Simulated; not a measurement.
## Fe-57 Mössbauer parameters in SiC with Fe replacing C

Cell: a supercell of SiC (zinc blende type, F-43m) built from a Materials Project structure (computed, not necessarily an observed phase), with the ions relaxed around the defect (PBE).

Space group F-43m (No. 216); a = 13.0620 Å.

```
site  Wyckoff  site symmetry       x       y       z
 Si1       4d           -43m  0.2500  0.7500  0.2500
 Si2      48h            ..m  0.4167  0.7498  0.4167
 Si5      16e            .3m  0.5833  0.5833  0.4167
 Si9      16e            .3m  0.9080  0.4080  0.5920
Si15      24g           2.mm  0.7500  0.4165  0.7500
  Fe       4a           -43m  0.0000  0.0000  0.0000
 C29      48h            ..m  0.1689  0.9991  0.1689
 C32      16e            .3m  0.3334  0.8334  0.1666
 C36      16e            .3m  0.6667  0.6667  0.3333
 C42      24f           2.mm  0.5000  0.6667  0.5000
```

One atom of each set is listed; the run and its k-mesh use a cell of 54 atoms with edges of 9.24, 9.24, 9.24 Å.

Level of theory: DFT, PBE+U (U = 4.0 eV on Fe d), plane waves and PAW, scalar-relativistic, collinear spin, 420 eV cutoff, Γ-centred 3×3×3 k-points, Fermi–Dirac smearing 0.01 eV, cell charge -1. Start moments as typed (μB): 5 on each Fe, none on the rest. The program fits them to the shells of the files, so those used differ somewhat.

Isomer shifts (against α-Fe) follow from the electron density at the nucleus, δ = α(ρ − ρ₀), with α = -0.366 mm s⁻¹ a₀³ and ρ₀ = 14904.00 a₀⁻³ from a line fitted to 10 measured compounds at this level of theory (rms miss 0.11 mm/s). ΔE_Q = ½eQV_zz(1 + η²/3)^½ with Q = 0.160 b for the 14.4 keV state. B_c is the Fermi-contact field along the atom's own moment; orbital and dipolar fields are not included.

**Question.** Where do the absorption lines lie when the magnetic splitting is averaged out (above the ordering temperature, with the gradients of this state)?

**Answer.** Fe (1 atom a cell): δ = -0.75, |ΔE_Q| = 0.00 mm/s, a single line at -0.75 mm/s.

The defect repeats with the cell of 54 atoms, so it feels its images: sites between two images don't show the values beside a lone defect, and zeros or small values of η there can come from the images' arrangement. The relaxation keeps the site symmetry -43m of the start, so the impurity can't leave its site; a distortion that would localise the partly filled state isn't explored. A uniform background compensates the cell's charge. The cell keeps the host's lattice, where the PBE+U pressure is 7 GPa (in a charged cell this depends on the convention for the mean potential). The run lost most of its start moments on Fe; a state with other moments may lie lower. Shifts outside the range of the fitted compounds (-0.1 to 1.5 mm/s for Fe) are extrapolations. Semilocal functionals underestimate the core's spin polarisation, so contact fields of ionic iron come out too small in magnitude. On Fe B_c is a small difference of large parts, and can be wrong severalfold and even in sign.

Time and hardware: the run behind this (54 atoms in its input) took 6.5 min of wall time on 4 threads of Arm Neoverse V2, with a peak memory of 3.9 GiB. Launch command: `dft run input.yaml --threads 4 --pin off --max-ram 8192MiB --backend cpu --events-out ev --progress --plain --runs-dir out`. The machine was shared, so the time is rough. The program was a development build.
